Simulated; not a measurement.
GaSb as a honeycomb monolayer was relaxed with 5 functionals, cell and atoms free, the symmetry of the start kept (meshes: PBE 6×6×1, r2SCAN 6×6×1, PBEsol 6×6×1, LDA 6×6×1, HSE06 6×6×1). The calculation is spin-unpolarised, and the structure need not be a phase that has been made.

The PBE result:
```yaml
crystal:
  lattice:
    - [4.37392, 0.00000, 0.00000]
    - [-2.18696, 3.78792, 0.00000]
    - [0.00000, 0.00000, 24.60000]
  atoms:
    - { symbol: Ga, position: [0.33333, 0.66667, 0.31912] }
    - { symbol: Sb, position: [0.66667, 0.33333, 0.34754] }
```
Periodic in the plane only; c spans the vacuum.

The sheet's in-plane cell has a = 4.374 Å, b = 4.374 Å (γ = 120.0°), and its outermost atoms lie 0.70 Å apart along the normal. Ga has 3 Sb at 2.62 Å; Sb has 3 Ga at 2.62 Å.

Question: What lattice does HSE06 give?

Answer: a = 4.332 Å; the area differs by -1.9 % from PBE's. Ga is surrounded by 3 Sb at 2.58 Å; Sb is surrounded by 3 Ga at 2.58 Å.

Question: How does the cell change with r2SCAN?

Answer: a = 4.326 Å; the area differs by -2.2 % from PBE's. Ga has 3 Sb at 2.58 Å; Sb has 3 Ga at 2.58 Å.

Question: Held at the r2SCAN cell, what mean stress do LDA and PBE find, and does its sign point to their own minimum?

Answer: Yes. LDA -0.81 N/m, and its relaxed area is -2.7 % from r2SCAN's; PBE +0.84 N/m, and its relaxed area is +2.2 % from r2SCAN's. Compression counts positive, so a positive stress asks for a larger cell.

Timing: 7 timed runs behind this (inputs of 2 atoms) took 6.4 to 58 s of wall time each (median 7.3 s), on 2 threads of AMD EPYC 7R13 (Zen 3), plus one NVIDIA H100 GPU for 5 of the runs. Among them: r2SCAN relaxation, 6.4 s on one NVIDIA H100 GPU, with 2 threads; HSE06 relaxation, 58 s on one NVIDIA H100 GPU, with 2 threads. This isn't a like-for-like benchmark. The hosts were shared, so the times are rough. The program was a development build.
